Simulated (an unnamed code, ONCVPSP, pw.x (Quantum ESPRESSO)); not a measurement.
## iodine (I): does the ONCV potential hold in the solid?

* Element: I
* Generator: ONCVPSP 4.0.1.1 (patched build)
* Type: optimised norm-conserving Vanderbilt (ONCV)
* Functional: PBE
* Relativity: scalar-relativistic
* Frozen core: [Ar] 3d10
* Valence charge: 25
* Reference configuration: 4s2 4p6 4d10 5s2 5p5
* Partial waves: 4s+5s: rc 1.40 bohr, ncon 5, nbas 9, qcut 9.6 1/bohr, 2 projectors; 4p+5p: rc 1.45 bohr, ncon 4, nbas 8, qcut 9.4 1/bohr, 2 projectors; 4d: rc 1.40 bohr, ncon 3, nbas 8, qcut 10 1/bohr, 1 projector
* Local potential: polynomial inside 1.35 bohr (lpopt 5, dvloc0 0 Ha)
* Core correction: Teter function, fcfact 3.25, rcfact 1.6

Atomic tests: cutoffs needed: 41 Ha and 46 Ha (the cutoffs (Ha) at which the residual kinetic energy of the hardest occupied pseudo-wave falls to 1 and 0.1 mHa per electron); ghost test: no bound ghost flagged; no localised positive-energy state flagged; largest excitation error: -18 meV (all-electron minus pseudo) for 4s2 4p6 4d10 5s2 5p2, out of 4 test configurations.

Crystal test: sc I in pw.x 7.5, no spin, 10³ k-points, Fermi–Dirac smearing 0.01 Ry, cutoffs 110/440 Ry. The reference is all-electron LAPW (unnamed code) with the same functional, mesh and smearing; V0 and B0 come from Birch–Murnaghan fits to the pressures at five volumes. Errors are pseudo minus all-electron; Δ is the rms difference of the E(V) curves that follow from these fits, minima aligned, over ±6 % about the mean V0. Mesh and smearing are coarse, so the numbers serve the comparison and aren't converged zero-temperature values; the lattice is a test structure that the element need not adopt.

All-electron: a0 = 3.477 Å (V0 = 42.04 Å³/atom), B0 = 20.8 GPa.

Question: How far does the potential miss the all-electron equation of state?

Answer: mean pressure error (GPa): +0.13; a0 (Å): 3.484; a0 error (%): +0.20; B0 error (%): -1.9; Δ (meV/atom): 1.2.

| V (Å³/atom) | P all-electron (GPa) | P pseudo (GPa) |
| --- | --- | --- |
| 39.919 | 1.25 | 1.39 |
| 40.969 | 0.58 | 0.71 |
| 42.020 | 0.01 | 0.14 |
| 43.071 | -0.47 | -0.35 |
| 44.121 | -0.87 | -0.76 |

Question: At the middle volume, how do free energy and pressure move when the wave cutoff is lowered (ecutrho kept at four times it)?

Answer:

```
cutoff (Ry)  shift of F (meV/atom)  shift of P (GPa)
         50               +35518.8           -531.17
         66                +4232.2           -107.23
         88                  +60.6             -3.48
```

The run at the middle volume (56 k-points, 7 iterations) took about 2.3 min on one core of a shared host (Neoverse-N1, 64 threads, 124 GiB, load 61).
